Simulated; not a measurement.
# Two self-consistent states of CoN, rocksalt type

Aim: solve CoN, rocksalt type (a known structure type filled with other elements, at an estimated volume) from each of its saved states, at one geometry and mesh, and see which is lowest and how they differ.

All numbers below are computed with an electronic-structure code (DFT, PBE, with U_eff = 6.75 eV on Co d, plane waves, PAW).

## (1) The system as given

The structure is cubic, space group Fm-3m (No. 225). Conventional cell: a = 4.131 Å, b = 4.131 Å, c = 4.131 Å, α = 90.00°, β = 90.00°, γ = 90.00°. Co (site symmetry m-3m) is surrounded by 6 N at 2.07 Å. N (site symmetry m-3m) has 6 Co at 2.07 Å as nearest neighbours.

Structure file:

```
CELL_PARAMETERS angstrom
4.13052 2.06526 2.06526
2.06526 4.13052 2.06526
2.06526 2.06526 4.13052
ATOMIC_POSITIONS crystal
Co 0.00000 0.00000 0.00000
Co 0.50000 0.50000 0.50000
N 0.25000 0.25000 0.25000
N 0.75000 0.75000 0.75000
```

The states: A, Co1 up, Co2 down (collinear spin); B, Co1 down, Co2 down, N3 up, N4 up (collinear spin). Each run reads its own saved solution as saved_state.

## (2) State A: the run

File input.yaml:

```yaml
crystal:
  lattice:
    - [4.13052439, 2.0652622, 2.0652622]
    - [2.0652622, 4.13052439, 2.0652622]
    - [2.0652622, 2.0652622, 4.13052439]
  atoms:
    - { symbol: Co, position: [0.0, 0.0, 0.0], spin: 4.0 }
    - { symbol: Co, position: [0.5, 0.5, 0.5], spin: -4.0 }
    - { symbol: "N", position: [0.25, 0.25, 0.25] }
    - { symbol: "N", position: [0.75, 0.75, 0.75] }
kpoints:
  mp_grid: { grid: [7, 7, 7], shift: [0, 0, 0] }
magnetization:
  spin_polarized: true
scf:
  occupations: { method: gaussian, width: 0.0474 }
  lower_state_search: "off"
  max_iter: 200
hamiltonian:
  pseudopotentials: { kind: paw }
  xc: pbe
  hubbard:
    projectors: all-electron-ortho-atomic
    sites: [{ species: Co, l: d, u_eff: 6.75 }]
basis:
  ecutwfc: 420
  fft_grid_basis: typed
output:
  forces: true
  stress: true
  eigenvalues: true
  bader: true
  populations: true
  elf: true
  write_potential: true
  volumetric_format: npy
  dos:
    e_range: [-12, 8]
    de: 0.05
    projected: { site_lists: { Co: [Co], "N": ["N"] } }
checkpoint:
  read: saved_state
```

The run is started by

```sh
dft run input.yaml --threads 1 --pin off --max-ram 2560MiB --backend cpu --events-out ev --progress --plain --runs-dir out
```

## (4) Run from state B

input.yaml: that of step 2 with these lines changed.

```diff
@@ -10,4 +10,16 @@
     - { symbol: "N", position: [0.75, 0.75, 0.75] }
+  symmetry: { detect: false, time_reversal: true }
 kpoints:
   mp_grid: { grid: [7, 7, 7], shift: [0, 0, 0] }
+  band_path:
+    path:
+      - [0.0, 0.0, 0.0]
+      - [0.5, 1.0, 0.5]
+      - [0.875, 1.25, 0.875]
+      - [1.125, 1.125, 0.75]
+      - [0.0, 0.0, 0.0]
+      - [1.0, 1.0, 1.0]
+      - [1.0, 1.25, 0.75]
+      - [0.5, 1.0, 0.5]
+    npoints: 8
 magnetization:
```

(Steps that only read results are left out.)

Before running it: what results should come out? Wanted: for each run, free energy; largest site moment; size of the net moment; gap; pressure; largest force.

**Answer**, as computed:

```tsv
state	free energy (meV/atom)	largest site moment (μB)	size of the net moment (μB/cell)	gap (eV)	pressure (GPa)	largest force (eV/Å)	SCF cycles
A	240.4	2.30	0.00	metal	25.2	0.00	12
B	0.0	2.29	4.00	half-metal	22.3	0.09	15
```

What this shows: State B lies lowest, 240.4 meV per atom under state A. They differ in kind: A is a metal, B is a half-metal. At the same volume their pressures differ by 2.8 GPa. Every run converged, so convergence alone does not show that a state is the lowest.

Limits of this run: the k mesh is coarse for a cell without a gap.

Time and hardware: of two timed runs behind this (inputs of 4 atoms), the shorter took 31 s of wall time and the longer 1.7 min, on one thread (processor not recorded). The program was a development build.
